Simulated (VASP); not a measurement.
Set up this calculation in VASP 6.6.1, as the native input.

* Task: single point
* Functional: RPBE
* Dispersion: D3(BJ)
* Potentials or basis: VASP PAW PBE potentials, release 64 (Br, H)
* Cutoff: 400 eV
* k mesh: 1 × 1 × 1
* Occupations: gaussian, width 0.01 eV
* Spin: no spin polarisation
* Further INCAR settings: ALGO = Normal; EDIFF = 1e-06; ISYM = 0

The structure of BrH lies in POSCAR:

```
HBr                                     
1.0
   11.7015812861      0.0000000000      0.0000000000
    0.0000000000     12.2015812861      0.0000000000
    0.0000000000      0.0000000000     12.7015812861
  Br              H             
     1     1
Selective dynamics
Direct
     0.5267829709000011    0.5187529815000005    0.4526995395999975   F   F   F
     0.4720358574442831    0.4887970829503596    0.5493823067504654   T   T   T
```

These files were run (other wordings do the same):

INCAR

```
ALGO = Normal ; EDIFF = 1E-6
ENCUT = 400 ; GGA = RP
ISIF = 2 ; ISMEAR = 0
ISYM = 0 ; IVDW = 12
LASPH = T ; LCHARG = F
LREAL = F ; LWAVE = F
NELM = 100 ; PREC = Accurate
SIGMA = 0.01
```

KPOINTS

```
k-points
0
Gamma
  1 1 1
```

Potentials or basis: VASP PAW PBE potentials, release 64 (Br, H).

The run is started by

```sh
$ cat potpaw_PBE.64/Br/POTCAR potpaw_PBE.64/H/POTCAR > POTCAR
$ mpirun -np 1 vasp_gam > vasp.out
```

It gave:

```yaml
Largest_force: 0.018 eV/Å
Gap_between_the_frontier_levels: 5.84 eV
Dispersion_energy_per_atom: -0.039 eV
```

Caveat: the PAW data sets were made with another functional, which shifts forces and pressure a little.

It took 37 s on 1 thread of Intel(R) Xeon(R) 6975P-C (Granite Rapids), on a shared host, peak memory 0.91 GiB.
